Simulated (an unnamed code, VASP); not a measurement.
Si2C3 in VASP and in the unnamed code

```
CELL_PARAMETERS angstrom
2.35852 2.29457 0.00000
2.35852 -2.29457 0.00000
-1.19813 0.00000 -4.71927
ATOMIC_POSITIONS crystal
Si 0.80870 0.80870 0.20110
Si 0.19130 0.19130 0.79890
C 0.29890 0.29890 0.26150
C 0.70110 0.70110 0.73850
C 0.50000 0.50000 0.50000
```

Alike in both runs: task single point; functional PBE; k mesh 8 × 8 × 5; no spin polarisation.

|  | VASP | unnamed code |
| --- | --- | --- |
| version | VASP 6.6.1 | unnamed code |
| potentials or method | VASP PAW PBE potentials, release 64 (Si, C) | PAW plane waves |
| plane-wave cutoff (eV) | 520 | 420 |
| occupations | fermi-dirac, width 0.1 eV | fermi-dirac |
| valence electrons in the cell | 20 | 20 |

|  | VASP | unnamed code | unnamed code less VASP |
| --- | --- | --- | --- |
| pressure (GPa) | 7.2 | 7.1 | -0.08 |
| largest component of the traceless stress (GPa) | 3.56 | 3.49 | -0.069 |
| rms of the force components (eV/Å) | 1.774 | 1.760 | -0.0135 |

Atom by atom the forces differ by 0.014 eV/Å (rms over components).

Caveats: forces of over 1 eV/Å show positions far from the minimum, so gaps and moduli don't describe the material at rest.
